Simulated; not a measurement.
The calculation used DFT PBE, scalar-relativistic, plane waves, PAW. Cutoff 420 eV, Γ-centred meshes of about 0.25 Å⁻¹ or finer for metals and 0.3 Å⁻¹ for insulators (2π included), Gaussian smearing. No spin polarisation.

These are static total energies at zero pressure.

Two relaxed structures of SrZrO2:

A.

```
CELL_PARAMETERS angstrom
3.29862 0.00000 0.00000
-1.64931 2.85669 0.00000
0.00000 0.00000 5.95393
ATOMIC_POSITIONS crystal
Sr 0.66667 0.33333 0.50000
Zr 0.00000 0.00000 0.00000
O 0.33333 0.66667 0.22669
O 0.33333 0.66667 0.77331
```

B.

```
CELL_PARAMETERS angstrom
3.30108 0.00000 0.00000
-1.65054 2.85882 0.00000
0.00000 0.00000 11.87969
ATOMIC_POSITIONS crystal
Sr 0.00000 0.00000 0.00000
Sr 0.00000 0.00000 0.50000
Zr 0.33333 0.66667 0.75000
Zr 0.66667 0.33333 0.25000
O 0.66667 0.33333 0.86395
O 0.66667 0.33333 0.63605
O 0.33333 0.66667 0.36395
O 0.33333 0.66667 0.13605
```

**Question.** Which is lower in energy, and by how much?

**Answer.** B is lower, by 13 meV/atom. A has space group P-6m2 (No. 187), 14.0 Å³/atom and no gap on its mesh; B has space group P6_3/mmc (No. 194), 14.0 Å³/atom and no gap. In A, Sr has 6 O at 2.50 Å, 6 Sr at 3.30 Å and 6 Zr at 3.53 Å; Zr has 6 O at 2.33 Å, 6 Zr at 3.30 Å and 6 Sr at 3.53 Å; around O lie 3 Zr at 2.33 Å, 3 Sr at 2.50 Å and 1 O at 2.70 Å. In B, Sr has 6 O at 2.50 Å, 6 Sr at 3.30 Å and 6 Zr at 3.53 Å; Zr is surrounded by 6 O at 2.34 Å, 6 Zr at 3.30 Å and 6 Sr at 3.53 Å; O has 3 Zr at 2.34 Å, 3 Sr at 2.50 Å and 1 O at 2.71 Å. Both come from trial cells of a structure search, whose lowest cell (P4/mmm, 16.3 Å³/atom) lies 139 meV/atom below the lower of the two.

The k mesh leaves some 4 meV/atom of noise in the energy of each metallic cell. The zero gap of P6_3/mmc may come from the functional, which often closes small gaps, or the cell may be a true semimetal. Trial moments fell under 0.15 μB along the way in P-6m2 and P6_3/mmc; another start might hold them. Cells relaxed within their symmetry can be saddle points. Some types were kept out of the candidates beforehand, so the set may lack a known form.

Wall times with 4 to 8 atoms in the input, where recorded: PBE single point (2 runs), 17 to 26 s each; PBE cell relaxation (3 runs), 65 s to 3.4 min each. They ran on one thread of Intel Xeon at 2.5 GHz (Skylake/Cascade Lake). Launch command: `dft run input.yaml --threads 1 --pin off --max-ram 2560MiB --backend cpu --events-out ev --progress --plain --runs-dir out`. This isn't a like-for-like benchmark. The hosts were shared, and the program was a development build.
